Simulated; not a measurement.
GdBi (NiAs-type structure)

Computed with an electronic-structure code (plane waves, PAW, 420 eV cutoff): PBE, scalar-relativistic, collinear spin, Γ-centred 8×8×6 mesh, 0.05 eV Gaussian smearing. The datasets are the program's generated set soft_2.

```cif
data_structure
_symmetry_space_group_name_H-M 'P6_3/mmc'
_symmetry_Int_Tables_number 194
_cell_length_a 4.4932
_cell_length_b 4.4932
_cell_length_c 7.7481
_cell_angle_alpha 90.000
_cell_angle_beta 90.000
_cell_angle_gamma 120.000
_cell_volume 135.47
loop_
_atom_site_label
_atom_site_type_symbol
_atom_site_symmetry_multiplicity
_atom_site_Wyckoff_symbol
_atom_site_fract_x
_atom_site_fract_y
_atom_site_fract_z
_atom_site_occupancy
Gd1 Gd 2 a 0.00000 0.00000 0.00000 1
Bi1 Bi 2 c 0.33333 0.66667 0.25000 1
```

This is a trial structure: such lanthanide and actinide compounds mostly take the rock-salt structure.

Magnetic state: ferromagnetic, site spin moments Gd 6.97; Bi -0.06 μB.

The cell above was scaled in volume, and shape and atoms were relaxed at each volume within its symmetry. Energies are counted from the cell above.

Cell and atoms are those of this level's equilibrium.

```csv
V (Å³/atom),ΔE (meV/atom),P from the stress (GPa)
32.004,16.72,3.03
32.512,8.59,2.13
33.189,2.03,0.99
33.867,0.00,-0.02
34.544,2.05,-0.94
35.221,7.75,-1.75
36.237,22.42,-2.85
37.254,43.38,-3.75
```

Question: Do the energies and the pressures agree? Compare −ΔE/ΔV between neighbouring points (1 meV/Å³ = 0.1602 GPa) with the mean of their pressures.

Answer: 
```csv
interval (Å³/atom),−ΔE/ΔV (GPa),mean P (GPa)
32.00 to 32.51,2.6,2.6
32.51 to 33.19,1.6,1.6
33.19 to 33.87,0.5,0.5
33.87 to 34.54,-0.5,-0.5
34.54 to 35.22,-1.3,-1.3
35.22 to 36.24,-2.3,-2.3
36.24 to 37.25,-3.3,-3.3
```
They differ by 0.02 GPa at most.

Question: What do the two routes give for V0, B0 and B0′?

Answer: A third-order Birch–Murnaghan fit of the energies: V0 = 33.85 Å³/atom, B0 = 48 GPa, B0′ = 4.3. A polynomial of P in ln V, with B = −dP/d ln V at P = 0: V0 = 33.85 Å³/atom, B0 = 48 GPa, B0′ = 4.1.

B0·V0 = 48.1 GPa × 33.85 Å³ = 10.17 eV/atom sets the scale: near the minimum ΔE ≈ ½ B0 V0 x², with x = V/V0 − 1, and a pressure of 0.5 GPa squeezes the volume by about 1 %. At the ends of the curve: x = −5.5 % predicts 15.2 meV/atom and the run gives 16.7; x = +10.0 % predicts 51.3 meV/atom and the run gives 43.4. The curve is steeper than the parabola on the compressed side and flatter on the expanded side: the bulk modulus rises with pressure.

Without a U the 4f levels of Gd lie too near the Fermi level, so their share of the states there, and what hangs on it, is overstated. No spin–orbit coupling, a notable omission for heavy elements. The run wasn't fully tested for a lower electronic state. Site moments are of spin, integrated over atomic spheres. The run is a metal.

Cost: 8 of the runs behind this (inputs of 4 atoms) needed 69 s to 3 min of wall time each (median 97 s), on 2 threads of Arm Neoverse N1. Launch command: `dft run input.yaml --threads 2 --pin off --max-ram 2662MiB --backend cpu --events-out ev --progress --plain --runs-dir out`. The hosts were shared, and the program was a development build.
